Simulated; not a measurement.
# YbRh2: what a change of kpoints.mp_grid.grid does

Level of theory: PBEsol, no spin polarisation, scalar-relativistic; plane waves to 420 eV (PAW set soft_2), k-mesh 8×8×8. These are the settings of the reference run.

Cell:

```
Yb Rh
1.0
     0.00000    3.70327    3.70327
     3.70327    0.00000    3.70327
     3.70327    3.70327    0.00000
Yb Rh
2 4
Direct
  0.75000 0.75000 0.75000
  0.50000 0.50000 0.50000
  0.12500 0.12500 0.12500
  0.62500 0.12500 0.12500
  0.12500 0.62500 0.12500
  0.12500 0.12500 0.62500
```

The reference run of this cell is solved again as a single point with these keys changed:

| key | reference run | changed run |
| --- | --- | --- |
| kpoints.mp_grid.grid | [8, 8, 8] | [6, 6, 6] |

Question: How far do the results move?

Answer: 

```
                                    quantity  reference run  changed run
energy, changed less reference (meV an atom)              0          1.9
                              pressure (GPa)            0.0          0.1
                        largest force (eV/Å)           0.00         0.00
                        gap on the mesh (eV)           0.00         0.00
```

The energy moves by 1.9 meV an atom (0.01 eV for the cell). It took 9 iterations from the trained starting density.

Caveats: the reference run: 4f shell without a U, which puts 4f levels too near the Fermi level; a single point, atoms not relaxed again.

Run times: of two timed runs behind this (inputs of 6 atoms), the shorter took 1.1 s of wall time and the longer 7.8 s, on 8 threads of Intel Xeon 6975P-C (Granite Rapids). Of these: PBEsol cell relaxation, 7.8 s. Launch command: `dft run input.yaml --threads 8 --pin off --max-ram 14336MiB --backend cpu --events-out ev --progress --plain --runs-dir out`. The hosts were shared, and the program was a development build.
